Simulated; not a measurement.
An added Be started as a split pair with an O atom in rutile SnO2, 73 atoms, charge 0

All numbers come from an electronic-structure code (PAW, plane waves, no spin–orbit coupling) at the single k point (¼, ¼, ¼) without its symmetry partners. The atoms were relaxed with PBEsol in a fixed cell; other functionals are single points on those atoms unless said otherwise. The valence top and gap of the host come from its small cell on a dense mesh, with the band extrema sought between the mesh points, lined up by the mean potential, PBEsol gap 0.92 eV, r²SCAN gap 1.68 eV.

Cell: a = 9.538 Å, b = 9.538 Å, c = 9.636 Å, α = 90.00°, β = 90.00°, γ = 90.00°.

Nearest atoms after relaxation, from the placed atom (for vacancies from the middle of the vacant sites): O at 1.65 Å, O at 1.65 Å, O at 1.65 Å, O at 1.65 Å, Sn at 2.68 Å, Sn at 2.68 Å, Sn at 2.69 Å, Sn at 2.69 Å.

Chemical potentials μ are those of reference phases of the elements at zero temperature by the same functional (the usual solids, diamond for C, grey Sn, and the molecules H2, N2, O2, F2, Cl2, Br2 and S8).

| functional | E(defect) − E(host) − Σ nμ + q·E_VBM (eV) | monopole (eV) | alignment (eV) | formation energy at E_F = VBM (eV) | moment (μB) | wall time, shared host |
| --- | --- | --- | --- | --- | --- | --- |
| PBEsol | -1.78 | 0.00 | 0.00 | -1.78 | 0 (no spin) | 14 s on NVIDIA GB300 (relaxation) |

Q: Estimate the formation energy and moment that r²SCAN gives on these atoms.

A: -1.02 eV at E_F = VBM, moment 0 (no spin).

r²SCAN one-electron levels near the gap (the ten most localised at most), from the host's valence top:

```
level (eV)  spin  filling  atoms sharing it  element of the atom with most weight
     -0.24  both     2.00              38.1                                spread
```

All elements are taken at their own reference at once; growth conditions shift these energies, within the limits that competing phases set.

One k point and a cell of this size can leave errors of several tenths of an eV in such numbers.
